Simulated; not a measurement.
Zn2SeS as one 4-atom ordering (R3m) on the zincblende lattice, relaxed with r2SCAN, was run under altered settings. All numbers are computed, without spin polarisation but where a row says otherwise.

```
CELL_PARAMETERS angstrom
1.95392 1.12810 6.38727
-1.95392 1.12810 6.38727
0.00000 -2.25619 6.38727
ATOMIC_POSITIONS crystal
S 0.99961 0.99961 0.99961
Se 0.50056 0.50056 0.50056
Zn 0.62861 0.62861 0.62861
Zn 0.12123 0.12123 0.12123
```

The base run's other keys:
```yaml
kpoints:
  mp_grid: { grid: [4, 4, 4] }
hamiltonian:
  xc: hse06
scf:
  occupations: { method: fixed }
  n_extra_bands: 5
```

It takes 16 iterations with 1701 plane waves at 420 eV and 13 k points, and leaves a mean stress of +1.52 GPa. The gap over this mesh is 2.631 eV. It ran on 4 threads of Arm Neoverse N1, with other jobs on the host.

Outcomes, with energy and stress as changes against the base:
```tsv
setting	outcome	ΔF (meV/atom)	Δ mean stress (GPa)	gap on the mesh (eV)	iterations	wall time
hamiltonian.xc: r2scan50 (cutoff then 500 eV)	converged	–	-1.4	5.263	24	81 s
PBE hybrid, exx coeff 0.35, omega 0.5 1/Å	converged	–	+0.5	2.395	19	51 s
basis.ecutwfc: 600	converged	-2.8	0.0	2.632	15	80 s
```
A dash marks a value that wasn't obtained or can't be compared. Stress is positive in compression. The base took 45 s.

- hamiltonian.xc: r2scan50. The cutoff follows the functional, from 420 to 500 eV. The mean stress moves by -1.4 GPa and the gap on the mesh by +2.633 eV (to 5.263). It's another functional on the same cell, so totals aren't comparable.
- PBE hybrid, exx coeff 0.35, omega 0.5 1/Å. That is 35 % exact exchange, screened with ω = 0.5 1/Å, against HSE06's 25 % screened at 0.208 1/Å. The mean stress moves by +0.5 GPa and the gap on the mesh by -0.236 eV (to 2.395). Totals of different functionals aren't comparable.
- basis.ecutwfc: 600. 2815 plane waves in place of 1701. The free energy moves by -2.8 meV an atom, the mean stress by 0.0 GPa and the gap on the mesh by +0.001 eV (to 2.632). The base cutoff was converged to that degree.

The runs are scalar-relativistic, without spin-orbit coupling.

The program warns that its thresholds are loose for a hybrid's stress.
